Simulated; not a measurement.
**Competing defect configurations in cubic perovskite KMgF3, charge 0**

Calculated with an electronic-structure code (density functional theory, PAW, plane waves); no spin–orbit coupling unless a column names it. Supercell K6Zn2Mg8F24, charge 0, a = 7.983 Å, b = 7.983 Å, c = 7.983 Å, α = 90.00°, β = 90.00°, γ = 90.00°, the single k point (¼, ¼, ¼). All starts hold the same atoms, so total energies compare directly. Each was relaxed with PBEsol in a fixed cell; other functionals are single points on PBEsol atoms.

Starts (places in fractions of the cell):
- start 1: Zn started on a K site and Zn started on a K site, 3.99 Å apart at the start at (0.500, 0.500, 0.500; 0.000, 0.500, 0.500)
- start 2: Zn started on a K site and Zn started on a K site, 6.91 Å apart at the start at (0.500, 0.500, 0.500; 0.000, 0.000, 0.000)
- start 3: Zn started on a K site and Zn started on a K site, 5.64 Å apart at the start at (0.500, 0.500, 0.500; 0.000, 0.000, 0.500)

**Question.** Which start is likely to end lowest, and by about how much?

**Answer.** PBEsol: start 1, by 2.14 eV over the next; HSE06: start 1, by 2.17 eV over the next.

```
  start  PBEsol energy above the lowest (eV)  HSE06 energy above the lowest (eV)  moment (μB, PBEsol)    nearest atoms at the end (Å)
start 1                                 0.00                                0.00          0 (no spin)  F 2.15, F 2.15, F 2.15, F 2.15
start 2                                 2.14                                2.19          0 (no spin)  F 2.04, F 2.05, F 2.05, F 2.06
start 3                                 2.16                                2.17          0 (no spin)  F 2.89, F 2.89, F 2.93, F 2.93
```

The functionals agree on the lowest. By HSE06 the Boltzmann weight of the second against the lowest is about 1e-11 at 1000 K, before site counts and vibrations. By HSE06, against the pair started farthest apart (start 2), the nearest (start 1) lies 2.19 eV lower; the far pair isn't yet free of its partner and images. In start 1 an atom moved over 1.2 Å, so the end is another structure than the start's name says.

Nearest atoms count from the first placed atom, else from the first vacant site. Each end is a point of small forces, not tested as a minimum, and a lower structure may exist that no start reached. The ideal cubic host may itself distort, and open points of one kind can be equal by symmetry.

Wall times with 40 atoms in the input: HSE06 single point (3 runs), 31 to 47 s each; PBEsol relaxation (3 runs), 30 to 36 s each. They ran on 8 threads of Intel Xeon 6975P-C or Intel Xeon Platinum 8488C. Launch command: `dft run in.yaml --threads 8 --pin off --max-ram 13300MiB --runs-dir r --events-out ev --progress --plain`. The times give a sense of scale, and aren't a controlled comparison. The machines were shared, so the times are rough. The program was a development build.
